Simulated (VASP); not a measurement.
## VASP 6.6.1 run: BeS

INCAR

```
ENCUT = 520
PREC = Accurate
IBRION = -1
ISMEAR = -1
AMIX = 0.4
LWAVE = .FALSE.
GGA = PE
LASPH = .TRUE.
NBANDS = 11
EDIFF = 1E-7
NELM = 120
LCHARG = .FALSE.
NSW = 0
LREAL = .FALSE.
ISIF = 2
IMIX = 1
SIGMA = 0.02
```

KPOINTS

```
KPOINTS created by Atomic Simulation Environment
0
Gamma
8 8 8
0 0 0
```

POSCAR

```
Be S
 1.0000000000000000
    -0.0124000000000000    2.3510000000000000    2.3673000000000002
     2.4491000000000001   -0.0585000000000000    2.4134000000000002
     2.4148999999999998    2.3626999999999998   -0.0242000000000000
 Be  S
   1   1
Cartesian
  2.4216123099999995  2.3200325699999995  0.1330589600000000
  1.3358042200000000  1.2978319199999999  1.1595888100000000
```

The recommended PBE PAW datasets give the neutral cell 8 valence electrons.

Command

```
mpirun -np 1 vasp_std
```

OSZICAR

```
N       E                     dE             d eps       ncg     rms          rms(c)
DAV:   1     0.209757618692E+02    0.20976E+02   -0.38107E+03  5728   0.623E+02
DAV:   2    -0.852574449471E+01   -0.29502E+02   -0.28373E+02  7355   0.116E+02
DAV:   3    -0.974867525727E+01   -0.12229E+01   -0.12204E+01  7571   0.240E+01
DAV:   4    -0.975566052290E+01   -0.69853E-02   -0.69841E-02  7160   0.206E+00
DAV:   5    -0.975571433546E+01   -0.53813E-04   -0.53812E-04  7653   0.176E-01    0.616E+00
DAV:   6    -0.954841368228E+01    0.20730E+00   -0.22069E-01  6696   0.238E+00    0.412E+00
DAV:   7    -0.950608766657E+01    0.42326E-01   -0.55042E-02  7375   0.132E+00    0.308E+00
DAV:   8    -0.949694891974E+01    0.91387E-02   -0.81137E-03  7661   0.536E-01    0.193E+00
DAV:   9    -0.949520032350E+01    0.17486E-02   -0.24781E-03  7547   0.299E-01    0.121E+00
DAV:  10    -0.949511647071E+01    0.83853E-04   -0.78607E-04  7424   0.173E-01    0.726E-01
...
DAV:  15    -0.949562702335E+01   -0.26526E-04   -0.87739E-06  6720   0.195E-02    0.542E-02
DAV:  16    -0.949564023436E+01   -0.13211E-04   -0.40583E-06  6812   0.133E-02    0.318E-02
DAV:  17    -0.949564667306E+01   -0.64387E-05   -0.19022E-06  6723   0.910E-03    0.186E-02
DAV:  18    -0.949564975949E+01   -0.30864E-05   -0.89906E-07  6830   0.624E-03    0.109E-02
DAV:  19    -0.949565121706E+01   -0.14576E-05   -0.42707E-07  6792   0.429E-03    0.637E-03
DAV:  20    -0.949565189454E+01   -0.67748E-06   -0.20347E-07  6767   0.295E-03    0.377E-03
DAV:  21    -0.949565220329E+01   -0.30875E-06   -0.97114E-08  6558   0.203E-03    0.226E-03
DAV:  22    -0.949565234017E+01   -0.13687E-06   -0.46387E-08  6132   0.140E-03    0.138E-03
DAV:  23    -0.949565239831E+01   -0.58149E-07   -0.21963E-08  4261   0.962E-04
   1 F= -.94956524E+01 E0= -.94956524E+01  d E =-.199461E-11
```

Standard output (part)

```
POSCAR found type information on POSCAR BeS
 POSCAR found :  2 types and       2 ions
 LDA part: xc-table for (Slater+PW92), standard interpolation
 POSCAR, INCAR and KPOINTS ok, starting setup
 WAVECAR not read
 entering main loop
```

From OUTCAR

```
k-points           NKPTS =    260   k-points in BZ     NKDIM =    260   number of bands    NBANDS=     11

   NELECT =       8.0000    total number of electrons

   dimension x,y,z NGX =    28 NGY =   28 NGZ =   28
   dimension x,y,z NGXF=    56 NGYF=   56 NGZF=   56

  energy-cutoff  :      520.00
  volume of cell :       27.94
      direct lattice vectors                 reciprocal lattice vectors
    -0.012400000  2.351000000  2.367300000    -0.204000023  0.210679760  0.212124481
     2.449100000 -0.058500000  2.413400000     0.202188928 -0.204564288  0.204214837
     2.414900000  2.362700000 -0.024200000     0.207995982  0.208543139 -0.206017729

 k-points in reciprocal lattice and weights: KPOINTS created by Atomic Simulation Env
   0.00000000  0.00000000  0.00000000       0.002
   0.12500000 -0.00000000 -0.00000000       0.004
   0.25000000 -0.00000000 -0.00000000       0.004
   0.37500000  0.00000000 -0.00000000       0.004
   0.50000000 -0.00000000 -0.00000000       0.002
   0.00000000  0.12500000  0.00000000       0.004
   0.12500000  0.12500000 -0.00000000       0.004
   0.25000000  0.12500000 -0.00000000       0.004
   ...

 E-fermi :   5.2964

 k-point     1 :       0.0000    0.0000    0.0000
  band No.  band energies     occupation
      1      -9.4852      2.00000
      2       3.1031      2.00000
      3       4.7902      2.00000
      4       4.8850      2.00000
      5       9.4915      0.00000
      6       9.8978      0.00000
      7      10.4044      0.00000
      8      11.1875      0.00000
      9      16.9893      0.00000
     10      17.5344      0.00000
     11      18.9251      0.00000

 k-point     2 :       0.1250   -0.0000   -0.0000
  band No.  band energies     occupation
      1      -9.3017      2.00000
      2       2.6994      2.00000
      3       3.8441      2.00000
      4       4.6434      2.00000
      5       9.5739      0.00000
      6      10.0198      0.00000
      7      11.1971      0.00000
      8      11.9865      0.00000
      9      16.4659      0.00000
     10      16.6313      0.00000
     11      19.1537      0.00000

 k-point     3 :       0.2500   -0.0000   -0.0000
  band No.  band energies     occupation
      1      -8.7955      2.00000
      2       1.0294      2.00000
      3       2.9943      2.00000
      4       4.3100      2.00000
      5       9.5600      0.00000
      6      10.0041      0.00000
      7      12.1841      0.00000
      8      13.7841      0.00000
      9      16.0665      0.00000
     10      16.7004      0.00000
     11      18.6808      0.00000

 k-point     4 :       0.3750    0.0000   -0.0000
  band No.  band energies     occupation
      1      -8.1504      2.00000
      2      -0.7185      2.00000
      3       2.6320      2.00000
      4       4.0497      2.00000
      5       9.4544      0.00000
      6       9.7596      0.00000
      7      12.3885      0.00000
      8      15.0466      0.00000
      9      17.0886      0.00000
     10      18.2695      0.00000
     11      19.2097      0.00000

 k-point     5 :       0.5000   -0.0000   -0.0000
  band No.  band energies     occupation
      1      -7.8128      2.00000
      2      -1.4537      2.00000
      3       2.5100      2.00000
      4       3.9572      2.00000
      5       9.3738      0.00000
      6       9.6464      0.00000
      7      12.3028      0.00000
      8      15.3582      0.00000
      9      18.3010      0.00000
     10      19.9267      0.00000
     11      20.3563      0.00000

 ...

  Total        1.6314996      1.8481057      1.7513020      1.8277041     -1.0708335     -1.6692650
  in kB       93.5400745    105.9589290    100.4088053    104.7892252    -61.3949555    -95.7053098
  external PRESSURE =      99.9692696 kB  Pullay stress =       0.0000000 kB

 POSITION                                       TOTAL-FORCE (eV/Angst)
 -----------------------------------------------------------------------------------
      2.42161      2.32003      0.13306         2.257881      2.393388     -2.472210
      1.33580      1.29783      1.15959        -2.257881     -2.393388      2.472210
 -----------------------------------------------------------------------------------
    total drift:                               -0.000027      0.000011      0.000013

  FREE ENERGIE OF THE ION-ELECTRON SYSTEM (eV)
  ---------------------------------------------------
  free  energy   TOTEN  =        -9.4956523983 eV

  energy  without entropy=       -9.4956523983  energy(sigma->0) =       -9.49565240
```

It converged. Results: gap between bands v and c on the k mesh 2.31 eV; least direct gap on the k mesh 4.61 eV; pressure 10.0 GPa; largest force 4.12 eV/Å. Band v is the last that the valence electrons fill when counted band by band, and c is the next.

On sound settings PBE gives a gap of 2.31 eV on its mesh and a pressure of 10.0 GPa for the intended cell.

The run took about 56 s on one core of a shared host (Intel Xeon 6975P-C) and held 0.21 GiB at most.
